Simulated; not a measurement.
Method: DFT PBE, scalar-relativistic, plane waves, PAW. All cells share a 420 eV cutoff and Γ-centred k meshes spaced about 0.3 Å⁻¹ or finer (0.25 for metals, 2π included). Collinear spin where magnetic atoms keep a moment.

Temperature and zero-point effects are left out.

Two forms of AlO6 were relaxed alike.

A. (ferromagnetic moments up to 0.6 μB)

```
Al O
1.0
     2.97873    0.00000    0.00000
    -1.48937    2.57966    0.00000
     0.00000    0.00000   13.66760
Al O
1 6
Direct
  0.00000 0.00000 0.00000
  0.33333 0.66667 0.61707
  0.33333 0.66667 0.70597
  0.66667 0.33333 0.38293
  0.66667 0.33333 0.29403
  0.66667 0.33333 0.93510
  0.33333 0.66667 0.06490
```

B. (no moments)

```
Al O
1.0
     2.66222    1.53703    3.44959
    -2.66222    1.53703    3.44959
     0.00000   -3.07406    3.44959
Al O
1 6
Direct
  0.00000 0.00000 0.00000
  0.06905 0.55325 0.06905
  0.93095 0.44675 0.93095
  0.55325 0.06905 0.06905
  0.44675 0.93095 0.93095
  0.06905 0.06905 0.55325
  0.93095 0.93095 0.44675
```

Question: Which is lower in energy, and by how much?

Answer: A is lower, by 221 meV/atom. A has space group P-3m1 (No. 164), 15.0 Å³/atom and no gap on its mesh; B has space group R-3m (No. 166), 12.1 Å³/atom and no gap. A and B both hold O–O pairs. Their magnetic states differ too, which can make part of the margin. In A, Al has 6 O at 1.94 Å; O on its first site is surrounded by 1 O at 1.21 Å; O on its second site is surrounded by 1 O at 1.21 Å; 1 more site not described. In B, around Al lie 6 O at 1.91 Å; O is surrounded by 1 O at 1.32 Å and 1 Al at 1.91 Å. Both come from trial cells of a structure search.

Weakly bound directions are ill-defined at this level, which has no dispersion term (P-3m1), and this can change margins and order among such cells. In R-3m an odd number of electrons in the primitive cell allows no gap without spin; a larger cell or a magnetic state could open one. Another magnetic order may lie lower. Trial moments fell under 0.15 μB along the way in R-3m; another start might hold them. A has imaginary phonons (to 70i cm⁻¹ on its k mesh, which matters in a metal), so it may be a saddle point. Other cells relaxed within their symmetry can be saddle points.

The lower-energy form is best read as an AlO2 layer with molecular oxygen between the layers: its 1.21 Å pairs match free O2 and have no close Al neighbour. In B every oxygen belongs to a 1.32 Å pair bound to Al, a length typical of superoxide, where an added π* electron weakens the bond. Aluminium can supply only three valence electrons, too few to reduce six oxygens to oxide. A probably gains by concentrating that charge on the layer oxygens, which strengthens their attraction to Al3+, while the remaining oxygen keeps its full double bond. Even so, the layer oxygens fall short of a closed 2p shell, so holes there may account for the missing gap. Superoxide ions normally carry an unpaired π* electron, so B's moment-free metallic state is doubtful as a picture of such a solid; PBE tends to delocalise these electrons. The ordering does not show that A would survive against Al2O3 and released O2, the outcome expected from aluminium's usual chemistry.

Cost: 5 of the runs behind this (1 unconverged or failed) lasted 33 s to 16 min of wall time each (median 72 s), on 1 to 3 threads of Intel Xeon Platinum 8488C (Sapphire Rapids). Of these: PBE single point (7 atoms), 72 s on one thread; PBE cell relaxation (2 runs, 7 atoms), 33 s to 7 min each on one thread; PBE phonon run, 16 min on 3 threads. Launch command of the longest: `dft run input.yaml --threads 3 --pin off --max-ram 7680MiB --backend cpu --events-out ev --progress --plain --runs-dir out`. This isn't a like-for-like benchmark. The hosts were shared, so the times are rough. The program was a development build.
